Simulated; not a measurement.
All numbers below come from DFT PBE, scalar-relativistic, plane waves, PAW. Plane waves to 420 eV, a 12×12×12 mesh through Γ for the 6-atom cell and 0.02 eV Gaussian smearing; no spin polarisation.

The zero of energy is the elements' standard structures at the same level (O₂ as a molecule); no fitted shifts are applied.

Q: Find a candidate tetragonal semiconductor with formula MgZn2O3, with a gap near 1.4 eV, a formation energy near −1.81 eV/atom and about 12 Å³ per atom, in a cell of 6 atoms.

A: MgZn2O3, space group I-4m2 (No. 119). Mg has 4 O at 1.99 Å; Zn is surrounded by 4 O at 2.00–2.01 Å; O on a site of symmetry 2mm has 2 Mg at 1.99 Å and 2 Zn at 2.01 Å; around O on a site of symmetry -4m2 lie 4 Zn at 2.00 Å.

Space group I-4m2 (No. 119). a = 3.275 Å, b = 3.275 Å, c = 13.726 Å, α = 90.00°, β = 90.00°, γ = 90.00°
```tsv
atom	site	symmetry	x	y	z
Mg	2b	-4m2	0.5000	0.5000	0.0000
Zn	4e	2mm.	0.5000	0.5000	0.3339
O	4f	2mm.	0.5000	0.0000	0.4182
O	2c	-4m2	0.0000	0.5000	0.2500
```

| Quantity | Value |
| --- | --- |
| Volume per atom | 12.27 Å³ |
| Density | 4.58 g/cm³ |
| Formation energy | −1.814 eV/atom |
| Gap on the 12×12×12 mesh of the 6-atom cell | 1.41 eV |

The cell was found from a structure generator's guess, not taken from experiment. Other answers may fit too; this one was computed.

Kohn–Sham gaps at this level usually fall short of measured ones. A structure relaxed within its symmetry needn't be a true minimum.

Wall-clock times with 6 atoms in the input, where recorded: PBE single point, 19 s; PBE cell relaxation, 8.3 min. They ran on one thread of Intel Xeon at 2.5 GHz (Skylake/Cascade Lake). Launch command: `dft run input.yaml --threads 1 --pin off --max-ram 2560MiB --backend cpu --events-out ev --progress --plain --runs-dir out`. Each time covers all that its run computed. The hosts were shared with other jobs. The program was a development build.
